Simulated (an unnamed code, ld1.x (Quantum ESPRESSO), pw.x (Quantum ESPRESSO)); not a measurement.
## neodymium: does the PAW potential hold in the solid?

ld1.x (Quantum ESPRESSO) 7.5 input, shortened:

```
&input
   title='Nd', zed=60., rel=1, dft='PBESOL', iswitch=3,
   config='[Xe] 4f3 5d1 6s2 6p0'
 /
 &inputp
   pseudotype=3, lpaw=.true., tm=.true., lloc=-1, rcloc=3.25,
   nlcc=.true.,
   which_augfun='BG', rmatch_augfun=0.85
 /
8
5S  1  0   2.00   0.00  2.70  3.00  0.0
6S  2  0   2.00   0.00  2.70  3.00  0.0
5P  2  1   6.00   0.00  2.55  2.75  0.0
6P  3  1   0.00   0.00  2.55  2.75  0.0
5D  3  2   1.00   0.00  3.55  3.90  0.0
5D  3  2   0.00   1.00  3.55  3.90  0.0
4F  4  3   3.00   0.00  1.20  1.65  0.0
4F  4  3   0.00   4.30  1.20  1.65  0.0
 &test
   configts(1)='4f3 5s2 5p6 5d1 6s2 6p0'
 /
```

Atomic tests: cutoffs needed: 45 Ry and 80 Ry (the cutoffs (Ry, on a coarse ladder) from which the occupation-weighted sum of valence levels, in a spherical-Bessel basis at the reference potential, stays within 10 and 1 mRy of its value at 400 Ry); ghost test: no extra level below or beside the all-electron valence levels (s, p, d, f tested) (spherical-Bessel basis up to 400 Ry, 20 bohr box); configuration tests: test run stopped at test 1 of 7 (negative rho).

Crystal test: fcc Nd in pw.x 7.5, no spin, 13³ k-points, Fermi–Dirac smearing 0.01 Ry, cutoffs 100/800 Ry. The lattice is a test structure that the element need not adopt, and mesh and smearing are coarse. Spin polarisation and strong correlation are left out, which matters for this element.

pw.x input:

```
&control
  calculation='scf', prefix='x', pseudo_dir='./', outdir='./tmp', tstress=.true., disk_io='none'
/
&system
  ibrav=0, nat=1, ntyp=1, ecutwfc=100, ecutrho=800, nbnd=15,
  occupations='smearing', smearing='fd', degauss=0.01
/
&electrons
  conv_thr=1e-09, mixing_beta=0.4, electron_maxstep=70
/
ATOMIC_SPECIES
Nd 1.0 Nd.UPF
CELL_PARAMETERS angstrom
  0.00000000 2.18530146 2.18530146
  2.18530146 0.00000000 2.18530146
  2.18530146 2.18530146 0.00000000
ATOMIC_POSITIONS crystal
Nd 0.0000 0.0000 0.0000
K_POINTS automatic
13 13 13 0 0 0
```

```bash
pw.x < Nd.scf.in > Nd.scf.out
```

Problem. How does the run end?

Solution. Failed (c_bands: too many bands are not converged). The largest radius (3.90 bohr) exceeds half the bond length (2.92 bohr), so the spheres overlap, which is one possible source of error among others. Atomic configuration tests: test run stopped at test 1 of 7 (negative rho). The log shows:

```
Message from routine setup:
     using ibrav=0 with symmetry is DISCOURAGED, use correct ibrav instead
     lattice parameter (alat)  =       5.8402  a.u.
     unit-cell volume          =     140.8512 (a.u.)^3
     number of electrons       =        14.00
     number of Kohn-Sham states=           15
     kinetic-energy cutoff     =     100.0000  Ry
     charge density cutoff     =     800.0000  Ry
     scf convergence threshold =      1.0E-09
     Exchange-correlation= SLA  PW   PSX  PSC
     number of k points=    84  Fermi-Dirac smearing, width (Ry)=  0.0100
     iteration #  1     ecut=   100.00 Ry     beta= 0.40
     Error in routine c_bands (1):
     too many bands are not converged
```
